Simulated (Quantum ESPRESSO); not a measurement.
Crystal: ZrB.

```
Zr B
1.0
     3.30629    0.00000    0.00000
     0.00000    3.35484    0.00000
     0.00000    0.00000    2.94334
Zr B
1 1
Direct
  0.00000 0.50000 0.14302
  0.50000 0.00000 0.76847
```

The cell was built by a generator and needn't be a form met in nature.

* Program: Quantum ESPRESSO 7.5
* Task: single point
* Functional: PBE
* Potentials or basis: SSSP 1.3 efficiency PBE
* Cutoff: 748 eV
* Density cutoff: 5987 eV
* k mesh: 8 × 8 × 9
* Occupations: fermi-dirac, width 0.05 eV
* Spin: no spin polarisation

On this cell: pressure -16.2 GPa; largest force 0.202 eV/Å; band gap on the k mesh none (metal or under the smearing width).

The same run follows on a disturbed copy (atoms moved at random, drawn with an rms of 0.05 Å):

```
CELL_PARAMETERS angstrom
3.30629 0.00000 0.00000
0.00000 3.35484 0.00000
0.00000 0.00000 2.94334
ATOMIC_POSITIONS crystal
Zr 0.02277 0.48081 0.15207
B 0.49899 0.00080 0.78012
```

Task: What changes?

Result: The energy (extrapolated to zero smearing) moves by +7.2 meV/atom; pressure -15.7 GPa; largest force 0.328 eV/Å; band gap on the k mesh none (metal or under the smearing width).

Forces on the atoms (eV/Å):
```
Zr  -0.156  0.181  0.225
B    0.156 -0.181 -0.225
```

Stress tensor (GPa, compression positive):
```
-15.97  -0.28  -0.06
 -0.28 -14.77   0.14
 -0.06   0.14 -16.43
```

Caveats: so large a pressure means that the cell lies far from this level's equilibrium, or that cutoff or potentials fall short (some runs).

Run times: of two timed runs behind this (PBE single point; inputs of 2 atoms), the shorter took 33 s of wall time and the longer 65 s, on one thread of Arm Neoverse V2. Launch command: `OMP_NUM_THREADS=1 pw.x -in pw.in > pw.out`. The hosts were shared with other jobs, which can slow a run.
